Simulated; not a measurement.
A strain series on CdO (wurtzite): uniaxial along x, other directions held

CdO (wurtzite), relaxed with r2SCAN in a plane-wave code, then strained (uniaxial along x, other directions held; changes of length per length, axes as in the cell below) with the atoms relaxed again within the symmetry that is left. Space group P6_3mc (No. 186), hexagonal; conventional cell a = 3.650 Å, c = 5.635 Å, 16.25 Å³ an atom. Cd is surrounded by 4 O at 2.19–2.22 Å; O is surrounded by 4 Cd at 2.19–2.22 Å. Simulation only: spin-unpolarised, and no claim that this is the phase found in nature.

```
CELL_PARAMETERS angstrom
3.65007 0.00000 0.00000
-1.82503 3.16105 0.00000
0.00000 0.00000 5.63499
ATOMIC_POSITIONS crystal
Cd 0.33333 0.66667 0.99052
Cd 0.66667 0.33333 0.49052
O 0.33333 0.66667 0.38448
O 0.66667 0.33333 0.88448
```

Gaps are the least over each mesh (HSE06 6×6×4 when unstrained) and the special points, which keep their unstrained names.

| strain (%) | gap, HSE06 (eV) | edges, HSE06 |
| --- | --- | --- |
| -5.0 | 1.065 | Γ |
| 0.0 | 1.115 | Γ |
| +1.0 | 1.106 | Γ |
| +5.81 | 1.051 | Γ |

Between zero and the nearest strains the slope of the HSE06 gap against strain is +0.010 eV per percent for negative and -0.009 for positive strain; it falls either way, as happens when edge states split or other valleys take over.

The runs are scalar-relativistic, without spin-orbit coupling.

The meshes of the hybrids are coarse, so their gaps aren't converged to the digits shown.

Run times: 4 timed runs behind this (HSE06 single point; inputs of 4 atoms) took 60 s to 2.4 min of wall time each, on 4 threads of Arm Neoverse N1 (where recorded). Launch command of the longest: `dft run input.yaml --threads 4 --pin off --max-ram 4608MiB --backend cpu --events-out ev --progress --plain --runs-dir out`. Some hosts were shared, so the times are rough. The program was a development build.
